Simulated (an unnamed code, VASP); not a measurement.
**Au in VASP and in the unnamed code**

```
CELL_PARAMETERS angstrom
2.24977 0.00000 0.00000
0.00000 2.24977 0.00000
0.00000 0.00000 2.24977
ATOMIC_POSITIONS crystal
Au 0.00000 0.00000 0.00000
```

Change from the starting cell: volume scaled by 0.6, LAPW.

Alike in both runs: task single point; functional LDA; k mesh 14 × 14 × 14; occupations fermi-dirac, width 0.05 eV; no spin polarisation.

```csv
,VASP,unnamed code
version,VASP 6.6.1,unnamed code
potentials or method,"VASP PAW LDA potentials, release 64 (Au), cutoff 520 eV","all-electron LAPW, scalar-relativistic"
```

```csv
,VASP,unnamed code,unnamed code less VASP
pressure (GPa),306.1,303.7,-2.39
```

The unnamed code ran all-electron here, so the differences hold the error of VASP's frozen core and of both bases.

Caveats: the cell as given lies far from equilibrium; so large a pressure means that the cell lies far from this level's equilibrium, or that cutoff or potentials fall short (VASP). The runs have no spin-orbit coupling, so splittings on Au are missing.

Time and hardware:

- unnamed code: 24 s of wall time on 1 thread of an Arm Neoverse V1, started by `dft run input.yaml --threads 1 --pin off --max-ram 2048MiB --backend cpu --events-out ev --progress --plain --runs-dir out`.

Each time is that of a single run on a shared host, so it is rough. A time includes anything else that the run computed. The unnamed code was a development build.
